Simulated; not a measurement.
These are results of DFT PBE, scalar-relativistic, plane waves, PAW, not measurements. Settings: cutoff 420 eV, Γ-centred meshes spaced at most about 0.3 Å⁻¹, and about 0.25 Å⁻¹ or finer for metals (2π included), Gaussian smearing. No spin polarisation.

Each guess is relaxed in cell and atoms at zero pressure, on a coarse mesh first where it starts far from rest and then on a converged one. The steps can't lower the symmetry of the start, but it can rise. Energies are static (0 K, no zero-point motion).

Two unrelaxed guesses for SiB₅:

Guess 1.

```yaml
crystal:
  lattice:
    - [4.44966, 0.00000, 0.00000]
    - [-2.22483, 3.85352, 0.00000]
    - [0.00000, 0.00000, 4.18271]
  atoms:
    - { symbol: Si, position: [0.00000, 0.00000, 0.00000] }
    - { symbol: B, position: [0.67811, 0.00000, 0.50000] }
    - { symbol: B, position: [0.32189, 0.32189, 0.50000] }
    - { symbol: B, position: [0.00000, 0.67811, 0.50000] }
    - { symbol: B, position: [0.66667, 0.33333, 0.00000] }
    - { symbol: B, position: [0.33333, 0.66667, 0.00000] }
```

Guess 2.

```yaml
crystal:
  lattice:
    - [2.51171, 0.00000, 0.00000]
    - [-1.25586, 2.17521, 0.00000]
    - [0.00000, 0.00000, 12.55844]
  atoms:
    - { symbol: Si, position: [0.66667, 0.33333, 0.00000] }
    - { symbol: B, position: [0.00000, 0.00000, 0.84119] }
    - { symbol: B, position: [0.66667, 0.33333, 0.66848] }
    - { symbol: B, position: [0.00000, 0.00000, 0.50000] }
    - { symbol: B, position: [0.66667, 0.33333, 0.33152] }
    - { symbol: B, position: [0.00000, 0.00000, 0.15881] }
```

**Question.** Do they relax into the same structure? If not, which is lower?

**Answer.** No. Guess 2 ends lower, by 0.95 eV/atom. Guess 1: P-62m at 12.0 Å³/atom → P-62m at 8.0 Å³/atom; Guess 2: P-6m2 at 11.4 Å³/atom → P-6m2 at 7.8 Å³/atom. Counting B atoms around Si (those within 1.25 times the shortest such distance or 1.15 times the sum of covalent radii, 1.27 where that leaves under three), the end of guess 1 has Si 6 and the end of guess 2 has Si 8. The end of guess 1 and the end of guess 2 both hold B–B nets. End of guess 1. Conventional cell: a = 3.444 Å, c = 4.664 Å. Si is surrounded by 6 B at 1.99 Å; B on a site of symmetry -6 has 3 Si at 1.99 Å and 3 B at 1.99 Å; around B on a site of symmetry m2m lie 2 B at 1.88 Å and 4 B at 2.04 Å. End of guess 2. Conventional cell: a = 2.874 Å, c = 6.521 Å. Si is surrounded by 8 B at 2.28–2.32 Å and 6 Si at 2.87 Å; around B on a site of symmetry 3m lie 1 B at 1.64 Å, 3 B at 1.79 Å and 3 Si at 2.32 Å; B on a second site of symmetry 3m has 3 B at 1.79 Å, 4 B at 1.93–1.96 Å and 1 Si at 2.28 Å; 1 more site not described.

Ends held by symmetry can be saddle points. Neither end is the lowest form computed: that has space group C2/m (No. 12) and lies 0.33 eV/atom below the better end. Even the lowest of the cells shown lies +0.45 eV/atom against the elements. No dispersion correction is applied, so the spacing and binding between layers, chains or molecules are poorly described (P-62m), and this can change margins and order among such cells. Some types were kept out of the candidates beforehand, so the set may lack a known form.
